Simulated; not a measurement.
**Forms of Y₂Be₂Pb: one energy to predict**

Computed with DFT PBE, scalar-relativistic, plane waves, PAW. All cells share a 420 eV cutoff and Γ-centred k meshes spaced at most about 0.3 Å⁻¹ (about 0.25 or finer for metals, 2π included). No spin polarisation.

These are static total energies at zero pressure. Rows are sorted by volume; energies count from the lowest form computed. Coordination counts all near atoms (those within 1.25 times the shortest distance at each site; a plus sign parts nearer from farther groups; a slash parts the counts of unlike sites). The table shows 5 of 7 forms computed.

```
row                   form    source  atoms           coordination  V (Å³/atom)  gap on mesh (eV)  ΔE (meV/atom)
  1                   C2/m  invented     10  Y 8/10, Be 3/5, Pb 12         21.4                 0              0
  2                 I4/mmm  invented      5   Y 4+8, Be 4+4, Pb 12         22.0                 0            359
  3                 P4/mmm  invented      5   Y 4+4, Be 2, Pb 8+10         22.8                 0              ?
  4  ThCr2Si2 type, I4/mmm  invented      5     Y 4+8, Be 1, Pb 16         22.9                 0            502
  5                  P-3m1  invented      5     Y 4+3, Be 3, Pb 12         23.3                 0            386
```

The cell of row 3:

```cif
data_structure
_symmetry_space_group_name_H-M 'P 1'
_symmetry_Int_Tables_number 1
_cell_length_a 5.3499
_cell_length_b 5.3499
_cell_length_c 3.9760
_cell_angle_alpha 90.000
_cell_angle_beta 90.000
_cell_angle_gamma 90.000
_cell_volume 113.80
loop_
_atom_site_label
_atom_site_type_symbol
_atom_site_fract_x
_atom_site_fract_y
_atom_site_fract_z
_atom_site_occupancy
Y1 Y 0.00000 0.50000 0.50000 1
Y2 Y 0.50000 0.00000 0.50000 1
Be1 Be 0.50000 0.50000 0.25265 1
Be2 Be 0.50000 0.50000 0.74735 1
Pb1 Pb 0.00000 0.00000 0.00000 1
```

Problem. How far above the lowest form does the open row lie?

Solution. 287 meV/atom, which puts it above row 1 and below row 2. Counting all near atoms, row 3 has Y 4+4, Be 2, Pb 8+10 and the lowest form (row 1) has Y 8/10, Be 3/5, Pb 12.

An observed structure of this formula, if there is one, may be missing.

These runs have no spin–orbit coupling, which can matter for Pb. Cells relaxed within their symmetry can be saddle points. Some structure types and database cells were kept out of the candidates from the start, so a known form may be missing.
